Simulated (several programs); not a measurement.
# Many methods on one cell: PdTe2 (1T monolayer)

PdTe2 as a 1T monolayer, relaxed with r2SCAN in the unnamed code, was computed with several methods. In-plane lattice: a = 3.988 Å, b = 3.988 Å, γ = 120.0°; thickness between the outer nuclei 2.78 Å. Pd is surrounded by 6 Te at 2.69 Å; Te is surrounded by 3 Pd at 2.69 Å. The cell comes from a prototype generator: it can be a known phase or a hypothetical one. Spin polarisation is off.

```xyz
3
Lattice="3.9876 0.0000 0.0000 -1.9938 3.4534 0.0000 0.0000 0.0000 30.6185" Properties=species:S:1:pos:R:3 pbc="T T F"
Pd    0.0000    0.0000    9.0000
Te    0.0000    2.3022   10.3909
Te    1.9938    1.1511    7.6091
```
The sheet repeats along a and b alone.

Gaps and times are for a single point on this cell. Times are rough, from shared hosts (AMD EPYC 7R13 Processor; Arm Neoverse V1; NVIDIA H100 80GB HBM3), and each method has its own mesh and cell size. PM6 (MOPAC), PM7 (MOPAC), GFN1-xTB (tblite), GFN2-xTB (tblite) treat a cluster of cells at its zone centre, which samples few k points: where these miss a band edge, the gap comes out too large for that reason alone. Gaps from k meshes are read at a limited set of points (mesh, symmetry points, PBE's band edges), so each method's own least gap may be somewhat smaller. xTB and the PM methods were fitted mostly to molecules, and can miss a solid's gap by electronvolts. Minimal bases can be far off for gaps. Times of the plane-wave ladder aren't listed, since it ran on unlike processors and cards. GLLB-SC's gap includes the derivative discontinuity. d marks a direct gap, i an indirect one (no mark: not told apart), a dash a value that wasn't computed or didn't pass its checks.

| method | kind | gap (eV) | atoms computed | processor time |
| --- | --- | --- | --- | --- |
| GFN1-xTB (tblite) | tight binding | 0.81 | cluster | – |
| GFN2-xTB (tblite) | tight binding | 0.46 | cluster | – |
| light PBE (260 eV and a coarse mesh) | light plane-wave | 0.17 i | 3 | 5 s |
| PM6 (MOPAC) | semi-empirical | 3.22 | cluster | – |
| PM7 (MOPAC) | semi-empirical | 3.51 | cluster | – |
| LDA | semilocal | 0.17 i | 3 | – |
| PBE+SOC | semilocal | overlap 0.13 | 3 | – |
| PBE/single zeta (GPAW) | small basis | 0.17 i | 3 | – |
| PBE | semilocal | 0.20 i | 3 | – |
| r2SCAN | semilocal | 0.33 i | 3 | – |
| HSE06 | hybrid | 0.49 i | 3 | – |
| PBE0 | hybrid | 1.02 i | 3 | – |
| r2SCANh | hybrid | 0.63 i | 3 | – |
| r2SCAN0 | hybrid | 1.11 i | 3 | – |
| GLLB-SC (GPAW) | model potential | 0.23 | 3 | – |
| HSE06+SOC | hybrid | 0.10 i | 3 | – |

Against HSE06 (0.49 eV) and with closed or daggered gaps left aside, the nearest gap at the points sampled is that of GFN2-xTB (tblite) (-0.03 eV) and the farthest that of PM7 (MOPAC) (+3.02 eV). HSE06 is only a yardstick of convenience, and nearness to it can be luck.

Only the rows marked +SOC include spin-orbit coupling.
